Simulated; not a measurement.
The system is CoP.

```
CELL_PARAMETERS angstrom
2.73911 0.00000 0.00000
0.00000 2.73911 0.00000
0.00000 0.00000 2.96042
ATOMIC_POSITIONS crystal
Co 0.00000 0.00000 0.00000
P 0.50000 0.50000 0.50000
```

The cell was built by a generator and needn't be a form met in nature.

Base run:

| Quantity | Value |
| --- | --- |
| Program | unnamed code |
| Functional | r2SCAN |
| Potentials or basis | built-in PAW |
| Cutoff | 500 eV (not typed: the program's choice for these potentials) |
| k mesh | 10 × 10 × 9 |
| Occupations | fermi-dirac, width 0.05 eV |
| Spin | collinear spin, ferromagnetic start |
| Starting moments | [2.0, 0.0] μB |
| Hubbard terms | Co d U = 5 eV |

Its results: band gap on the k mesh none (metal or under the smearing width); pressure 19.1 GPa; net moment 1.43 μB per cell; site moments Co +1.55; P +0.01 μB.

**Question.** After a change of settings the same cell gave: band gap on the k mesh none (metal or under the smearing width); pressure 4.6 GPa; net moment 1.28 μB per cell; site moments Co +1.33; P +0.05 μB. Which change was it?
A. hubbard terms from Co d U = 5 eV to Co d U = 1 eV
B. hubbard terms from Co d U = 5 eV to Co d U = 4 eV
C. hubbard terms from Co d U = 5 eV to none; hubbard projectors from ortho-atomic (the default) to none

**Answer.** A.

Caveats: the magnetic or orbital state may not be the lowest; a cell with one magnetic atom can't hold antiferromagnetic order, which such compounds often take; the PAW data sets come from PBE, with cores solved anew for the run's functional, which leaves a small shift of forces and pressure; the U is typed as a test and isn't derived for this compound.

Time and hardware: 7 timed runs behind this (inputs of 2 atoms) needed 19 s to 2.7 min of wall time each (median 23 s), on 2 threads of Arm Neoverse V1. Launch command: `dft run input.yaml --threads 2 --pin off --max-ram 5632MiB --backend cpu --events-out ev --progress --plain --runs-dir out`. The hosts were shared, and the program was a development build.
